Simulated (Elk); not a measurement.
## Doping HfC through the nuclear charge of C

The nuclei carry fractional charges, and the cell as many electrons: an alchemical model of alloying.

The cell is held:

```
cell (Å)
  0.0000 2.1154 2.1154
  2.1154 0.0000 2.1154
  2.1154 2.1154 0.0000
atom  nuclear charge  fractional position
  1  72.00  0.0000 0.0000 0.0000
  2  6.00  0.5000 0.5000 0.5000
```

This is a prototype cell at a chosen volume, and whether it is the ground state is a separate question.

All numbers are PBE results (scalar-relativistic) from Elk 11.2.3 (with local patches), with a Γ-centred 12×12×12 k mesh, Fermi–Dirac smearing of 0.054 eV, R·Kmax = 7.5, lmax = 8, sphere radii Hf 1.90, C 1.90 bohr, no spin polarisation. Methods: all-electron APW+lo with Dirac cores.

Spin–orbit coupling is left out of the bands (the Dirac cores keep it), which matters for the heavy atoms. Elk's basis wasn't converged run by run.

Atom 2 changes charge, and the electrons follow. A fractional atom takes the basis of the next heavier element. The Hf 4d5/2 level counts as depth below the Fermi level (valence top where gapped). N(EF) comes from the interpolated density of states, gaps from the mesh and a band path.

| charges | gap (eV) | N(EF), interpolated DOS (states/eV/atom) | sphere electrons − Z, atom 2 | interstitial electrons | Hf 4d5/2 (eV) |
| --- | --- | --- | --- | --- | --- |
| 5.00 (B) | 0.00 | 0.42 | -0.250 | 4.035 | 193.87 |
| 5.50 (B–C) | 0.00 | ? | -0.138 | 3.953 | 194.06 |
| 5.75 (B–C) | 0.00 | 0.17 | -0.065 | 3.898 | 194.46 |
| 6.00 (C) | 0.00 | 0.08 | 0.016 | ? | 195.13 |
| 6.50 (C–N) | 0.00 | 0.18 | 0.160 | 3.728 | 196.14 |
| 7.00 (N) | 0.00 | 0.25 | 0.250 | 3.644 | 196.99 |

(1) Give the missing entry: row "5.50 (B–C)", column "N(EF), interpolated DOS (states/eV/atom)".

(2) What belongs in the row "6.00 (C)", column "interstitial electrons"?

(3) Test the rigid-band picture on the row 5.75 (B–C).

Results:

(1) 0.24.

(2) 3.838.

(3) It removes 0.25 electrons a cell. With a mean N(EF) of 0.25 states/eV a cell, rigid bands would move the Fermi level by -1.00 eV. The Hf 4d5/2 level deepens by -0.67 eV. The two needn't agree, since the added charge also shifts the potential at the watched atom.

Time and hardware: 6 timed runs behind this (inputs of 2 atoms) took 20 to 23 s of wall time each (median 22 s), on one thread of Intel Xeon 6975P-C (Granite Rapids). Launch command: `OMP_NUM_THREADS=1 elk`. The hosts were shared, so the times are rough.
